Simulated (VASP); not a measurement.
# LuAs in VASP: one cell, several levels of theory, part 2 of 2

The system is LuAs in the zincblende structure, a generated structure that needn't be the ground state.

VASP 6.6.1, plane waves, PAW. The steps go on from the part before.

## 3. r2SCAN

The input, INCAR:

```
ENCUT = 520.000000
SIGMA = 0.010000
EDIFF = 1.00e-07
ALGO = Normal
METAGGA = R2SCAN
PREC = Accurate
IBRION = -1
ISIF = 2
ISMEAR = 0
NBANDS = 14
NELM = 120
NSW = 0
LASPH = .TRUE.
LCHARG = .FALSE.
LWAVE = .FALSE.
LREAL = .FALSE.
```

The input, KPOINTS:

```
KPOINTS created by Atomic Simulation Environment
0
Gamma
8 8 8
0 0 0
```

The input, KPOINTS_OPT:

```
special points
6
Reciprocal
0.0000000000 0.0000000000 0.0000000000 1
-0.5000000000 -0.5000000000 0.0000000000 1
-0.3750000000 -0.3750000000 0.2500000000 1
-0.3750000000 0.0000000000 0.3750000000 1
0.0000000000 0.0000000000 0.5000000000 1
-0.5000000000 -0.2500000000 0.2500000000 1
```

The input, POSCAR:

```
Lu As
 1.0000000000000000
     0.0000000000000000    3.0414704692000001    3.0414704692000001
     3.0414704692000001    0.0000000000000000    3.0414704692000001
     3.0414704692000001    3.0414704692000001    0.0000000000000000
 Lu  As
   1   1
Cartesian
  0.0000000000000000  0.0000000000000000  0.0000000000000000
  1.5207352346000000  1.5207352346000000  1.5207352346000000
```

Started as:

```sh
mpirun -np 1 vasp_std
```

Standard output, without the iteration lines:

```text
POSCAR found type information on POSCAR LuAs
 POSCAR found :  2 types and       2 ions
 -----------------------------------------------------------------------------
|                                                                             |
|                                                                             |
|     You enforced a specific xc type in the INCAR file but a different       |
|     I HOPE YOU KNOW WHAT YOU ARE DOING!                                     |
|                                                                             |
 -----------------------------------------------------------------------------

 LDA part: xc-table for (None), standard interpolation
 POSCAR, INCAR and KPOINTS ok, starting setup
 FFT: planning ... GRIDC
 FFT: planning ... GRID_SOFT
 FFT: planning ... GRID
 WAVECAR not read
 entering main loop
 Start KPOINTS_OPT (optional k-point list driver)
k-point batch [1-6\6]
```

OSZICAR:

```text
N       E                     dE             d eps       ncg     rms          rms(c)
DAV:   1    -0.191011962433E+01   -0.19101E+01   -0.64177E+03  1194   0.103E+03
DAV:   2    -0.550247063968E+02   -0.53115E+02   -0.49797E+02  1396   0.372E+02
DAV:   3    -0.572642394624E+02   -0.22395E+01   -0.22303E+01  1160   0.563E+01
DAV:   4    -0.572799665072E+02   -0.15727E-01   -0.15712E-01  1296   0.322E+00
DAV:   5    -0.572801754859E+02   -0.20898E-03   -0.20896E-03  1032   0.345E-01    0.268E+01
DAV:   6    -0.550747122045E+02    0.22055E+01   -0.13104E+00  1386   0.217E+01    0.151E+01
DAV:   7    -0.550849357269E+02   -0.10224E-01   -0.62998E-01  1442   0.906E+00    0.300E+00
DAV:   8    -0.550787312341E+02    0.62045E-02   -0.40351E-02  1372   0.233E+00    0.596E-01
DAV:   9    -0.550790640798E+02   -0.33285E-03   -0.30427E-03  1316   0.553E-01    0.182E-01
DAV:  10    -0.550792303628E+02   -0.16628E-03   -0.47356E-04  1228   0.201E-01    0.172E-01
DAV:  11    -0.550792025147E+02    0.27848E-04   -0.44338E-05  1432   0.801E-02    0.457E-02
DAV:  12    -0.550792027497E+02   -0.23501E-06   -0.15029E-05  1380   0.520E-02    0.832E-03
DAV:  13    -0.550792022518E+02    0.49787E-06   -0.12968E-06  1302   0.145E-02    0.226E-03
DAV:  14    -0.550792021668E+02    0.85054E-07   -0.33305E-08   586   0.372E-03
   1 F= -.55079202E+02 E0= -.55079202E+02  d E =-.106785E-22
       N       E                     dE             ncg
DAV:   1     0.119557210743E+03   -0.30249E+04      252
DAV:   2    -0.187975403593E+03   -0.30753E+03      278
DAV:   3    -0.199171860111E+03   -0.11196E+02      234
DAV:   4    -0.199245909117E+03   -0.74049E-01      240
DAV:   5    -0.199248787911E+03   -0.28788E-02      232
DAV:   6    -0.199248824243E+03   -0.36333E-04      264
DAV:   7    -0.199248824842E+03   -0.59813E-06      232
DAV:   8    -0.199248824846E+03   -0.45623E-08      168
```

From OUTCAR:

```text
k-points           NKPTS =     29   k-points in BZ     NKDIM =     29   number of bands    NBANDS=     14

   NELECT =      14.0000    total number of electrons

   dimension x,y,z NGX =    32 NGY =   32 NGZ =   32
   dimension x,y,z NGXF=    64 NGYF=   64 NGZF=   64

  energy-cutoff  :      520.00
  volume of cell :       56.27
      direct lattice vectors                 reciprocal lattice vectors
     0.000000000  3.041470469  3.041470469    -0.164394166  0.164394166  0.164394166
     3.041470469  0.000000000  3.041470469     0.164394166 -0.164394166  0.164394166
     3.041470469  3.041470469  0.000000000     0.164394166  0.164394166 -0.164394166

 k-points in reciprocal lattice and weights: KPOINTS created by Atomic Simulation Env
   0.00000000  0.00000000  0.00000000       0.002
   0.12500000  0.00000000  0.00000000       0.016
   0.25000000  0.00000000  0.00000000       0.016
   0.37500000  0.00000000  0.00000000       0.016
   0.50000000  0.00000000  0.00000000       0.008
   0.12500000  0.12500000  0.00000000       0.012
   0.25000000  0.12500000  0.00000000       0.047
   0.37500000  0.12500000  0.00000000       0.047
[... 21 more k-points ...]

 E-fermi :   1.3102

 k-point     1 :       0.0000    0.0000    0.0000
  band No.  band energies     occupation
      1     -25.2940      2.00000
      2     -25.2940      2.00000
      3     -25.2939      2.00000
      4      -8.8622      2.00000
      5       0.4217      2.00000
      6       0.4217      2.00000
      7       0.4217      2.00000
      8       4.8364      0.00000
      9       5.5555      0.00000
     10       5.5556      0.00000
     11       9.7372      0.00000
     12       9.7372      0.00000
     13       9.7372      0.00000
     14      11.7643      0.00000

 k-point     2 :       0.1250    0.0000    0.0000
  band No.  band energies     occupation
      1     -25.3062      2.00000
      2     -25.2958      2.00000
      3     -25.2957      2.00000
      4      -8.7400      2.00000
      5       0.0578      2.00000
      6       0.4843      2.00000
      7       0.4844      2.00000
      8       5.4256      0.00000
      9       5.4256      0.00000
     10       5.4969      0.00000
     11       9.1713      0.00000
     12      10.0279      0.00000
     13      10.0280      0.00000
     14      10.6708      0.00000

 k-point     3 :       0.2500    0.0000    0.0000
  band No.  band energies     occupation
      1     -25.3356      2.00000
      2     -25.3000      2.00000
      3     -25.3000      2.00000
      4      -8.4319      2.00000
      5      -0.5631      2.00000
      6       0.6208      2.00000
      7       0.6208      2.00000
      8       5.3355      0.00000
      9       5.3356      0.00000
     10       6.5237      0.00000
     11       7.9551      0.00000
     12       9.5826      0.00000
     13       9.5828      0.00000
     14       9.8149      0.00000

 k-point     4 :       0.3750    0.0000    0.0000
  band No.  band energies     occupation
      1     -25.3647      2.00000
      2     -25.3043      2.00000
      3     -25.3042      2.00000
      4      -8.1031      2.00000
      5      -0.9903      2.00000
      6       0.7288      2.00000
      7       0.7289      2.00000
      8       5.6240      0.00000
      9       5.6241      0.00000
     10       5.9258      0.00000
     11       7.4800      0.00000
     12       8.3512      0.00000
     13       8.3513      0.00000
     14      11.0593      0.00000

 k-point     5 :       0.5000    0.0000    0.0000
  band No.  band energies     occupation
      1     -25.3767      2.00000
      2     -25.3061      2.00000
      3     -25.3060      2.00000
      4      -7.9600      2.00000
      5      -1.1287      2.00000
      6       0.7634      2.00000
      7       0.7634      2.00000
      8       5.4291      0.00000
      9       6.0097      0.00000
     10       6.0098      0.00000
     11       7.3612      0.00000
     12       7.5909      0.00000
     13       7.5910      0.00000
     14      12.6078      0.00000

 k-point     6 :       0.1250    0.1250    0.0000
  band No.  band energies     occupation
      1     -25.3065      2.00000
      2     -25.2982      2.00000
      3     -25.2982      2.00000
      4      -8.6989      2.00000
      5      -0.0458      2.00000
      6       0.5099      2.00000
      7       0.5099      2.00000
      8       5.0000      0.00000
      9       5.7118      0.00000
     10       5.7566      0.00000
     11       9.5670      0.00000
     12       9.5670      0.00000
     13      10.0208      0.00000
     14      10.3447      0.00000

 k-point     7 :       0.2500    0.1250    0.0000
  band No.  band energies     occupation
      1     -25.3284      2.00000
      2     -25.3030      2.00000
      3     -25.3020      2.00000
      4      -8.4516      2.00000
      5      -0.5113      2.00000
      6       0.5962      2.00000
      7       0.6343      2.00000
      8       4.6644      0.00000
      9       5.8020      0.00000
     10       6.7645      0.00000
     11       8.1825      0.00000
     12       9.0925      0.00000
     13       9.7055      0.00000
     14      10.5620      0.00000

 k-point     8 :       0.3750    0.1250    0.0000
  band No.  band energies     occupation
      1     -25.3562      2.00000
      2     -25.3077      2.00000
      3     -25.3073      2.00000
      4      -8.1259      2.00000
      5      -0.8825      2.00000
      6       0.6027      2.00000
      7       0.7635      2.00000
      8       4.7549      0.00000
      9       6.0024      0.00000
     10       6.1278      0.00000
     11       8.0313      0.00000
     12       8.1302      0.00000
     13       9.2229      0.00000
     14      10.7985      0.00000

 k-point     9 :       0.5000    0.1250    0.0000
  band No.  band energies     occupation
      1     -25.3727      2.00000
      2     -25.3127      2.00000
      3     -25.3085      2.00000
      4      -7.9164      2.00000
      5      -1.0140      2.00000
      6       0.5293      2.00000
      7       0.8289      2.00000
      8       4.9314      0.00000
      9       5.6982      0.00000
     10       6.0451      0.00000
     11       7.6331      0.00000
     12       7.9665      0.00000
     13       8.2698      0.00000
     14      12.5689      0.00000

 k-point    10 :      -0.3750    0.1250    0.0000
  band No.  band energies     occupation
      1     -25.3688      2.00000
      2     -25.3139      2.00000
      3     -25.3061      2.00000
      4      -7.9645      2.00000
      5      -0.9619      2.00000
      6       0.4925      2.00000
      7       0.8200      2.00000
      8       5.2369      0.00000
      9       5.3967      0.00000
     10       6.0134      0.00000
     11       7.7393      0.00000
     12       8.1494      0.00000
     13       8.4841      0.00000
     14      11.7093      0.00000

 k-point    11 :      -0.2500    0.1250    0.0000
  band No.  band energies     occupation
      1     -25.3471      2.00000
      2     -25.3102      2.00000
      3     -25.3013      2.00000
      4      -8.2363      2.00000
      5      -0.7315      2.00000
      6       0.5152      2.00000
      7       0.7286      2.00000
      8       4.9803      0.00000
      9       5.7216      0.00000
     10       6.3501      0.00000
     11       7.8922      0.00000
     12       8.6301      0.00000
     13       9.7363      0.00000
     14      10.2308      0.00000

 k-point    12 :      -0.1250    0.1250    0.0000
  band No.  band energies     occupation
      1     -25.3211      2.00000
      2     -25.3027      2.00000
      3     -25.2970      2.00000
      4      -8.5550      2.00000
      5      -0.3148      2.00000
      6       0.5179      2.00000
      7       0.5824      2.00000
      8       5.0534      0.00000
      9       5.5519      0.00000
     10       6.3441      0.00000
     11       8.4682      0.00000
     12       9.1549      0.00000
     13      10.5854      0.00000
     14      10.6582      0.00000

 k-point    13 :       0.2500    0.2500    0.0000
  band No.  band energies     occupation
      1     -25.3364      2.00000
      2     -25.3085      2.00000
      3     -25.3084      2.00000
      4      -8.2847      2.00000
      5      -0.7961      2.00000
      6       0.7594      2.00000
      7       0.7594      2.00000
      8       4.0069      0.00000
      9       6.1342      0.00000
     10       7.5044      0.00000
     11       8.2244      0.00000
     12       8.4993      0.00000
     13       8.4993      0.00000
     14      10.8314      0.00000

[... the tables of k-points 14 to 29 left out ...]

  Total        2.6193807      2.6193807      2.6193807      0.0000000      0.0000000     -0.0000000
  in kB       74.5810344     74.5810344     74.5810344      0.0000000      0.0000000     -0.0000000
  external PRESSURE =      74.5810344 kB  Pullay stress =       0.0000000 kB

 POSITION                                       TOTAL-FORCE (eV/Angst)
 -----------------------------------------------------------------------------------
      0.00000      0.00000      0.00000         0.000000      0.000000      0.000000
      1.52074      1.52074      1.52074        -0.000000     -0.000000     -0.000000
 -----------------------------------------------------------------------------------
    total drift:                               -0.000000     -0.000000     -0.000000

  FREE ENERGIE OF THE ION-ELECTRON SYSTEM (eV)
  ---------------------------------------------------
  free  energy   TOTEN  =       -55.0792021668 eV

  energy  without entropy=      -55.0792021668  energy(sigma->0) =      -55.07920217
```

Hardware: 1 MPI rank of Intel Xeon Platinum 8488C, shared host.

The levels at the points of KPOINTS_OPT are read from vasprun.xml.

Levels at the named points, in eV from the top of band v (v: the last filled band by count, c: the next):

| point | v−1 | v | c | c+1 |
| --- | --- | --- | --- | --- |
| Γ | -0.82 | -0.82 | 3.59 | 4.31 |
| X | 0.00 | 0.00 | 1.85 | 3.89 |
| U | -0.98 | -0.12 | 2.20 | 4.36 |
| K | -0.98 | -0.12 | 2.20 | 4.36 |
| L | -0.48 | -0.48 | 4.18 | 4.77 |
| W | -1.58 | -0.12 | 2.07 | 4.18 |

r2SCAN gives a direct gap of 1.85 eV at X. Pressure: 7.46 GPa; the forces vanish within 0.01 eV/Å.

## 4. Results

The summary covers parts 1 to 2.

| level | gap (eV) | pressure (GPa) | unnamed code: gap (eV) | unnamed code: pressure (GPa) |
| --- | --- | --- | --- | --- |
| PBE | 1.50 | 8.67 | 1.48 | 8.54 |
| r2SCAN | 1.85 | 7.46 | 1.82 | 7.67 |

The gap spans 1.50 eV (PBE) to 1.85 eV (r2SCAN). Spin-orbit coupling is left out, though the cell holds Lu (Z = 71); in an element this heavy it can shift bands and gaps by tenths of an eV. The pressure is highest with PBE (8.7 GPa) and lowest with r2SCAN (7.5 GPa), which orders the cells that they would relax to. The two programs agree on the gap within 0.04 eV, far less than the spread between functionals. Datasets and cutoffs are each program's own. VASP's cell holds 14 valence electrons and the unnamed code's 40.

Wall time of the runs with 2 atoms in the input: PBE single point, 32 s; r2SCAN single point, 68 s. They ran on one MPI rank of Intel Xeon Platinum 8488C. This isn't a like-for-like benchmark. The machines were shared, so the times are rough.
